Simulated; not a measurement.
A relaxed cell of CsRh2O3 is given with its symmetry left out. The cell was found from a structure generator's guess, not taken from experiment.

Theory: DFT PBE, scalar-relativistic, plane waves, PAW. Cutoff 420 eV, Γ-centred mesh, Gaussian smearing, no spin polarisation.

```xyz
6
Lattice="5.6332 0.0000 0.0000 -2.8166 4.8785 0.0000 0.0000 0.0000 3.0496" Properties=species:S:1:pos:R:3 pbc="T T T"
Cs    0.0000    0.0000    1.5248
Rh    0.0000    3.2523    1.5248
Rh    2.8166    1.6262    1.5248
O     1.4083    2.4393    0.0000
O    -1.4083    2.4393    0.0000
O     2.8166    0.0000    0.0000
```

Formation energies are uncorrected and refer to the elements' standard structures at the same level (O₂ as a molecule).

**Question.** What space group does it have?

**Answer.** P6/mmm (No. 191). Conventional cell: a = 5.633 Å, c = 3.050 Å. Around Cs lie 2 Cs at 3.05 Å, 12 O at 3.20 Å and 6 Rh at 3.25 Å; Rh has 6 O at 2.23 Å, 2 Rh at 3.05 Å, 3 Cs at 3.25 Å and 3 Rh at 3.25 Å; around O lie 4 Rh at 2.23 Å, 4 O at 2.82 Å, 2 O at 3.05 Å and 4 Cs at 3.20 Å.

**Question.** What is its formation energy per atom?

**Answer.** −0.15 eV/atom. A negative formation energy is needed for stability but isn't enough: competing phases decide.

**Question.** Is it a metal?

**Answer.** Yes, bands cross the Fermi level on the 12×12×12 mesh.

**Question.** From what recipe could a structure generator have reached it?

**Answer.** One such recipe: 4-, 6-connected net, the two elements on its two kinds of vertex, guests in its cages (P6/mmm, No. 191). Other recipes can lead to the same cell.

The last run used a 12×12×12 mesh for its 6-atom cell and Gaussian smearing of 0.10 eV. An odd number of electrons in the primitive cell allows no gap without spin; a larger cell or a magnetic state could open one. Symmetry constrained the relaxation, so the result can be a saddle point.

Wall times with 6 atoms in the input, where recorded: PBE single point, 20 s; PBE cell relaxation (2 runs), 1.8 to 2 min each. They ran on one thread of Arm Neoverse V1. Launch command: `dft run input.yaml --threads 1 --pin off --max-ram 2560MiB --backend cpu --events-out ev --progress --plain --runs-dir out`. The times give a sense of scale, and aren't a controlled comparison. The hosts were shared, so the times are rough. The program was a development build.
